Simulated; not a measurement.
Cs2AgF4: from a guess to a relaxed structure

Level of theory: DFT PBE, scalar-relativistic, plane waves, PAW. Cutoff 420 eV, Gaussian smearing, Γ-centred meshes. Cell and atoms relax first on a coarse mesh, the cell is then made exact in the group found at 0.06 to 0.08 Å, and last on a converged mesh; the steps can't lower the symmetry of their start. A test start found moments, so the last steps have collinear spin.

The guess for Cs2AgF4 was proposed by analogy with related compounds (Cmce, No. 64). Its size is a guess.

```cif
data_structure
_symmetry_space_group_name_H-M 'Cmce'
_symmetry_Int_Tables_number 64
_cell_length_a 14.6000
_cell_length_b 6.5500
_cell_length_c 6.5500
_cell_angle_alpha 90.000
_cell_angle_beta 90.000
_cell_angle_gamma 90.000
_cell_volume 626.38
loop_
_atom_site_label
_atom_site_type_symbol
_atom_site_symmetry_multiplicity
_atom_site_Wyckoff_symbol
_atom_site_fract_x
_atom_site_fract_y
_atom_site_fract_z
_atom_site_occupancy
Cs1 Cs 8 d 0.35500 0.00000 0.00000 1
Ag1 Ag 4 a 0.00000 0.00000 0.00000 1
F1 F 8 f 0.00000 0.23000 0.23000 1
F2 F 8 d 0.14700 0.00000 0.00000 1
```

The zero of energy is the elements' standard structures at the same level (F₂ as a molecule); no fitted shifts are applied.

Question: Which structure results?

Answer: The symmetry stays Cmce (No. 64). The volume per atom grows by 1.5 %, from 22.4 to 22.7 Å³. The shortest distance stays 2.13 Å (Ag–F). The end is written in a standard setting, so origin, axes and order of atoms can differ from the start's. Conventional cell: a = 14.443 Å, b = 6.633 Å, c = 6.634 Å. Around Cs lie 5 F at 3.01–3.12 Å, 4 F at 3.32 Å and 4 Ag at 3.90 Å; Ag is surrounded by 4 F at 2.13–2.16 Å, 2 F at 2.56 Å and 8 Cs at 3.90 Å; around F on a site of symmetry m lie 1 Ag at 2.13 Å, 1 Ag at 2.56 Å, 2 F at 3.03 Å and 4 Cs at 3.12 Å; F on a site of symmetry 2 is surrounded by 1 Ag at 2.16 Å, 1 Cs at 3.01 Å, 2 F at 3.03 Å and 4 Cs at 3.32 Å.

```xyz
14
Lattice="7.2215 -3.3167 0.0000 7.2215 3.3167 0.0000 0.0000 0.0000 6.6336" Properties=species:S:1:pos:R:3 pbc="T T T"
Cs   12.3955    0.0000    3.3168
Cs    9.2690    0.0000    0.0000
Cs    5.1740    0.0000    0.0000
Cs    2.0475    0.0000    3.3168
Ag    7.2215    0.0000    3.3168
Ag    0.0000    0.0000    0.0000
F     7.2215    1.5056    4.8225
F     7.2215   -1.5056    1.8111
F     9.3838    0.0000    3.3168
F     5.0592    0.0000    3.3168
F     7.2215    1.8111    1.5057
F     7.2215   -1.8111    5.1279
F     2.1623    0.0000    0.0000
F    12.2807    0.0000    0.0000
```

Question: How does it come out in energy, and is it a metal?

Answer: The formation energy is −2.097 eV/atom. The gap on the 6×6×6 mesh of the 14-atom cell is 0.37 eV and the net moment per atom is 0.14 μB. The moment by site is Ag 0.5 (×2); F 0.1 (×8) μB.

A negative formation energy is needed for stability but isn't enough: competing phases decide.

The last run used collinear spin and Gaussian smearing of 0.02 eV. Kohn–Sham gaps at this level usually fall short of measured ones. The magnetic state reached may not be the lowest. Small gaps are read on the mesh alone, and bands can cross between its points. A later test with randomly moved atoms came back to the same energy, though modes that don't fit the test's cell weren't probed. Site moments count only spheres around the atoms; the net moment includes the space between them.

Of two of the runs behind this (PBE cell relaxation; inputs of 14 atoms), the shorter took 66 s of wall time and the longer 8.8 min, on 1 to 4 threads of Intel Xeon Platinum 8259CL (Skylake/Cascade Lake). Launch command of the longer: `dft run input.yaml --threads 4 --pin off --max-ram 10240MiB --backend cpu --events-out ev --progress --plain --runs-dir out`. The hosts were shared, and the program was a development build.
